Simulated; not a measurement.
Forms of InS4: one energy to predict

The calculation used an electronic-structure code, DFT PBE, scalar-relativistic, plane waves, PAW. Settings: cutoff 420 eV, Γ-centred meshes spaced at most about 0.3 Å⁻¹, and about 0.25 Å⁻¹ or finer for metals (2π included), Gaussian smearing. No spin polarisation.

Temperature and zero-point effects are left out. Rows are sorted by volume; energies count from the lowest form computed. Coordination counts S atoms around In (those within 1.25 times the shortest such distance or 1.15 times the sum of covalent radii; a plus sign parts nearer from farther groups; the shortest distance is added where it is long for a bond).

```csv
row,form,source,atoms,coordination,V (Å³/atom),gap on mesh (eV),ΔE (meV/atom)
1,Pm-3m,invented,5,In 12+8 from 3.3 Å,20.0,0,240
2,P-43m,invented,5,In 4,21.9,0,587
3,Im-3m,invented,5,In 8,22.9,0,?
4,I-43m,invented,5,In 8,23.1,0,533
5,I4/m,invented,5,In 4,24.4,0,0
6,F-43m,invented,5,In 4,42.9,0,658
```

The cell of row 3:

```cif
data_structure
_symmetry_space_group_name_H-M 'Im-3m'
_symmetry_Int_Tables_number 229
_cell_length_a 6.1210
_cell_length_b 6.1210
_cell_length_c 6.1210
_cell_angle_alpha 90.000
_cell_angle_beta 90.000
_cell_angle_gamma 90.000
_cell_volume 229.34
loop_
_atom_site_label
_atom_site_type_symbol
_atom_site_symmetry_multiplicity
_atom_site_Wyckoff_symbol
_atom_site_fract_x
_atom_site_fract_y
_atom_site_fract_z
_atom_site_occupancy
In1 In 2 a 0.00000 0.00000 0.00000 1
S1 S 8 c 0.25000 0.25000 0.25000 1
```

Q: How far above the lowest form does the open row lie?

A: 0.54 eV/atom, which puts it above row 4 and below row 2. Counting S atoms around In, row 3 has In 8 and the lowest form (row 5) has In 4. The lowest form (row 5) holds S–S chains (shortest 2.29 Å); in row 3 the shortest S–S distance is 3.06 Å.

An observed structure of this formula, if there is one, may be missing.

For metals, differences of a few meV/atom aren't resolved. In I4/m, Pm-3m, I-43m, Im-3m, P-43m and others an odd number of electrons in the primitive cell allows no gap without spin; a larger cell or a magnetic state could open one. Cells relaxed within their symmetry can be saddle points. Some candidate types were left out of the draw beforehand, so a known form may be missing.
